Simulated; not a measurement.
Input

```yaml
crystal:
  lattice:
    - [3.2045059552, 0.0, 0.0]
    - [-1.6022529776, 2.7751835638, 0.0]
    - [0.0, 0.0, 5.0738215932]
  atoms:
    - { symbol: Hf, position: [0.3333333333, 0.6666666667, 0.25] }
    - { symbol: Hf, position: [0.6666666667, 0.3333333333, 0.75] }
hamiltonian:
  xc: pbe
  pseudopotentials:
    kind: paw
    paw:
      Hf: "pseudopotentials/Hf.paw"
basis:
  ecutwfc: 420
  fft_grid_basis: typed
kpoints:
  mp_grid: { grid: [11, 11, 6], shift: [0, 0, 0] }
magnetization:
  spin_polarized: false
scf:
  occupations: { method: methfessel_paxton, width: 0.2 }
  lower_state_search: "off"
output:
  stress: true
  write_density: true
  write_potential: true
  elf: true
  volumetric_format: npy
```

Output

```
Engine: dft, x86_64-unknown-linux-gnu
Pseudopotentials: kind: paw
Pseudopotential: Hf, paw, valence charge 26, recommended cutoff 420 eV (normal) 
Functional definition: PBE
  parameter kappa = 0.804
  parameter beta = 0.06672455060314922
  exchange = pbe_x(kappa = kappa, mu = beta*pi^2/3)
  correlation = pbe_c(beta = beta)
Crystal: 2 atoms, lattice volume = 45.122 Å³
Basis set: ecut = 420 eV, 881 PW (Γ)
Bands: 32, of which v1, the nominal top of the filled ones, is band 26 counted from 1 (25 counted from 0)
Symmetry: 24 space group operations
Space group: P63/mmc (ITA 194), of the structure as read, at distance tolerance 3.6e-5 Å
k-points: 64 of 726
Non-local potential: Hf, projectors of the file, l = 0: 3, l = 1: 2, l = 2: 2, l = 3: 3
PAW form: soft (Blöchl's): semilocal exchange-correlation on the pseudo side does not see the compensation charge
PAW one-centre angular grid: Hf, 590 points (default); XC on 64 Gauss nodes
Initial density: superposition of atomic densities (neutral atoms: chi_scale 0, normalization atom), corrected by the library's trained network
Initial wavefunctions: pseudopotential atomic-orbital guess
Functional: x = pbe(κ = 0.804, μ = 0.2195149727645171), c = pbe(β = 0.06672455060314922)
SCF iter   1: F=—  HF=-31442.722497 eV  |F-HF|=—  |Δ(HF+E_count)|=         —  Δρ=3.20e-3  dr2=2.54e-3  ethr=1.77e-3  ⟨swp⟩=4.1  Hψ=6587  notcnv=0
SCF iter   2: F=—  HF=-31442.722785 eV  |F-HF|=—  |Δ(HF+E_count)|=   2.88e-4  S|Δr|=    0.00e0  Δρ=2.03e-3  dr2=1.13e-3  ethr=4.88e-6  ⟨swp⟩=2.1  Hψ=3101  notcnv=0
SCF iter   3: F=—  HF=-31442.722955 eV  |F-HF|=—  |Δ(HF+E_count)|=   1.70e-4  S|Δr|=    0.00e0  Δρ=3.16e-4  dr2=3.98e-5  ethr=2.17e-6  ⟨swp⟩=2.9  Hψ=3514  notcnv=0
SCF iter   4: F=—  HF=-31442.722938 eV  |F-HF|=—  |Δ(HF+E_count)|=   1.77e-5  S|Δr|=    0.00e0  Δρ=1.69e-4  dr2=7.09e-6  ethr=7.65e-8  ⟨swp⟩=2.0  Hψ=3699  notcnv=0
SCF iter   5: F=—  HF=-31442.722935 eV  |F-HF|=—  |Δ(HF+E_count)|=   2.41e-6  S|Δr|=    0.00e0  Δρ=5.63e-5  dr2=7.67e-7  ethr=1.36e-8  ⟨swp⟩=2.0  Hψ=3197  notcnv=0
SCF iter   6: F=-31442.722936 eV  HF=-31442.722936 eV  |F-HF|=1.04e-8  |Δ(HF+E_count)|=   4.67e-7  S|Δr|=    0.00e0  Δρ=1.42e-5  dr2=5.44e-8  ethr=1.92e-10  ⟨swp⟩=8.5  Hψ=16254  notcnv=0
SCF 1 converged in 6 iterations: F = -31442.722936 eV  dr2 = 5.44e-8
SCF converged after 6 iterations
Stability not checked: this state was not tested for a lower state beside it, because cold or Methfessel-Paxton smearing, or corrected tetrahedra, fill the levels in a way that the test cannot read (fill_not_monotonic; see scf.lower_state_search)
Free energy (F): -31442.722936 eV
Harris-Foulkes:  -31442.722936 eV  (|F-HF|=1.04e-8)
Internal energy: -31442.723684 eV  (E = F + TS)
E sigma→0 (E₀):  -31442.723123 eV
Entropy (-TS):   0.000748 eV (0.374 meV/atom)
Fermi energy:    19.724551 eV
--- Per-component energies (eV) ---
  E_band       = 61.876462
  E_kinetic    = 847.772709
  E_local      = -10187.121494  (includes V_loc(G=0)·N_el)
  E_nonlocal   = -2488.742348
  E_hartree    = 4789.071065
  E_xc         = -600.095479
  E_vxc        = -532.205478  (∫ρ·V_xc dr)
  E_paw        = -13855.523112  (= ΣΔE_a)
  E_vpaw       = 2844.044710  (= ΣTr[D̂ρ^β])
  E_aug_tail   = -0.000002  (compensation charges beyond the density's cutoff)
  E_ewald      = -9948.085023
  E_smearing   = 0.000748  (= −TS)
  E_closure    = 0.000000  (closes the sum)
  Σ components = -31442.722936   (vs F -31442.722936, Δ=0.00e0)
--- Stress (GPa, compression-positive) ---
        0.025540      -0.000000       0.000000
        0.000000       0.025540       0.000000
        0.000000       0.000000      -0.044240
  P = ⅓ Tr σ = 0.0023 GPa (0.023 kbar)
--- Band table (eV; the first three rows and the last of 64) ---
  k-point 0: bands = ["-42.2163", "-42.1478", "-11.3417", "-10.6206", "-10.6206", "-10.4975", "-10.4960", "-10.4960", "7.8155", "7.8490", "7.8492", "7.8492", "7.8505", "7.8505", "7.8557", "7.8611", "7.8611", "7.8690", "7.8876", "7.8876", "7.9285", "7.9320", "12.3728", "16.0319", "20.3217", "20.8922", "20.8922", "21.1612", "21.7031", "21.7031", "22.3437", "22.3437"]
  k-point 1: bands = ["-42.2117", "-42.1524", "-11.2886", "-10.6123", "-10.6123", "-10.5579", "-10.5044", "-10.5044", "7.8165", "7.8380", "7.8380", "7.8498", "7.8518", "7.8540", "7.8540", "7.8651", "7.8651", "7.8706", "7.8917", "7.8917", "7.9288", "7.9318", "12.6241", "15.8853", "20.0069", "20.7674", "20.7674", "20.9441", "21.5044", "21.5044", "22.7370", "22.7370"]
  k-point 2: bands = ["-42.1992", "-42.1650", "-11.1412", "-10.7198", "-10.5897", "-10.5897", "-10.5274", "-10.5274", "7.8202", "7.8324", "7.8324", "7.8386", "7.8422", "7.8422", "7.8586", "7.8702", "7.8802", "7.8802", "7.8950", "7.8950", "7.9294", "7.9311", "13.3296", "15.3110", "19.6701", "20.4133", "20.6665", "20.6665", "21.1064", "21.1064", "23.5813", "23.5813"]
  k-point 63: bands = ["-42.1435", "-42.1435", "-11.1552", "-11.1552", "-10.9206", "-10.9206", "-10.6315", "-10.6315", "7.8448", "7.8448", "7.8486", "7.8486", "7.8579", "7.8579", "7.8677", "7.8677", "7.8681", "7.8681", "7.8719", "7.8719", "7.9103", "7.9103", "17.6414", "17.6414", "18.6151", "18.6151", "19.4774", "19.4774", "22.2146", "22.2146", "24.8660", "24.8660"]
```

Command:

```sh
dft run input.yaml --threads 1 --pin off --max-ram 3584MiB --backend cpu --events-out ev --progress --plain --runs-dir out
```

On 1 thread of Intel(R) Xeon(R) Platinum 8259CL CPU @ 2.50GHz (Skylake/Cascade Lake) (shared host) this took about 7.1 s of wall time and 7.2 s of CPU time.
